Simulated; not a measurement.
The guess for ZnCd3Se3S was proposed by analogy with related compounds (R3m, No. 160). Its size is a guess.

```cif
data_structure
_symmetry_space_group_name_H-M 'R3m:H'
_symmetry_Int_Tables_number 160
_cell_length_a 8.3400
_cell_length_b 8.3400
_cell_length_c 10.2200
_cell_angle_alpha 90.000
_cell_angle_beta 90.000
_cell_angle_gamma 120.000
_cell_volume 615.62
loop_
_atom_site_label
_atom_site_type_symbol
_atom_site_symmetry_multiplicity
_atom_site_Wyckoff_symbol
_atom_site_fract_x
_atom_site_fract_y
_atom_site_fract_z
_atom_site_occupancy
Zn1 Zn 3 a 0.00000 0.00000 0.00000 1
Cd1 Cd 9 b 0.50000 0.50000 0.00000 1
Se1 Se 9 b 0.16666 0.83334 0.08334 1
S1 S 3 a 0.33333 0.66667 0.41667 1
```

All numbers below come from an electronic-structure code, DFT PBE, scalar-relativistic, plane waves, PAW. Cutoff 420 eV, Gaussian smearing, Γ-centred meshes. Cell and atoms relax first on a coarse mesh, the cell is then made exact in the group found at 0.06 to 0.08 Å, and last on a converged mesh; the steps can't lower the symmetry of their start. No spin polarisation.

A guess keeps its type if space group and coordination stay and the shape of the cell changes little (axis ratios within about 15 %, angles within 6°); the volume may change.

Question: Does this structure survive the relaxation?

Answer: It keeps its type. The symmetry stays R3m (No. 160). The volume per atom grows by 5.7 %, from 25.7 to 27.1 Å³. The shortest distance goes from 2.55 Å (Cd–S, Cd–Se and Zn–S) to 2.39 Å (Zn–S). The ratio c/a of the conventional cell changes by a factor of 0.99. Counting neighbours within 15 % of an atom's shortest distance, the start has Cd 4, S 4, Se 4, Zn 4 and the end Cd 4, S 4, Se 4, Zn 4.

The last run used a 6×6×6 mesh for its 8-atom cell and Gaussian smearing of 0.02 eV. A later test with randomly moved atoms came back to the same energy, though modes that don't fit the test's cell weren't probed.

Of two of the runs behind this (PBE cell relaxation; inputs of 8 atoms), the shorter needed 18 s of wall time and the longer 4.1 min, on one thread of Intel Xeon Platinum 8259CL (Skylake/Cascade Lake). Launch command: `dft run input.yaml --threads 1 --pin off --max-ram 2560MiB --backend cpu --events-out ev --progress --plain --runs-dir out`. The hosts were shared, so the times are rough. The program was a development build.
